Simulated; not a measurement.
The numbers come from plane-wave PAW DFT: PBE, no spin polarisation, 420 eV, 12×12×7 Γ-centred k points, gaussian occupations (width 0.1379 eV). Nothing was relaxed.

Computed maps in the lattice plane spanned by b (left to right, 3.15 Å, 10 points from zero) and c (bottom to top, 4.60 Å, 14 points from zero), 90° apart, at height 0.333 along a. The fields are smooth PAW ones with compensation charges, not the true ones near nuclei.

Valence density. Digits on a logarithmic scale: 0 up to 0.03 e/Å³, each further digit a factor of 1.6, 9 from 1.3 e/Å³ up:
```
5666433234
5666432124
5676421124
5665421123
3454321112
2333223332
2222246753
2112469974
3213589986
5324699997
5435799998
5555699997
5665578876
5666545544
```

The cell is NiH2O2. Which atoms lie within 0.2 Å of this plane, and where (fractions of b and c)?

O at (0.67, 0.22), H at (0.67, 0.43). The whole cell:
```xyz
5
Lattice="3.1526 0.0000 0.0000 -1.5763 2.7302 0.0000 0.0000 0.0000 4.6042" Properties=species:S:1:pos:R:3 pbc="T T T"
Ni    0.0000    0.0000    0.0000
O    -0.0002    1.8203    1.0341
O     1.5765    0.9100    3.5701
H    -0.0002    1.8203    1.9752
H     1.5765    0.9100    2.6290
```

Origin: a known structure type with other elements, at an estimated volume, so it need not be a known compound. Caveats: no spin polarisation, so a magnetic state may lie lower; atoms or cell far from equilibrium.

Cost: the run behind this (5 atoms in its input) needed 47 s of wall time on one thread (processor not recorded). The program was a development build.
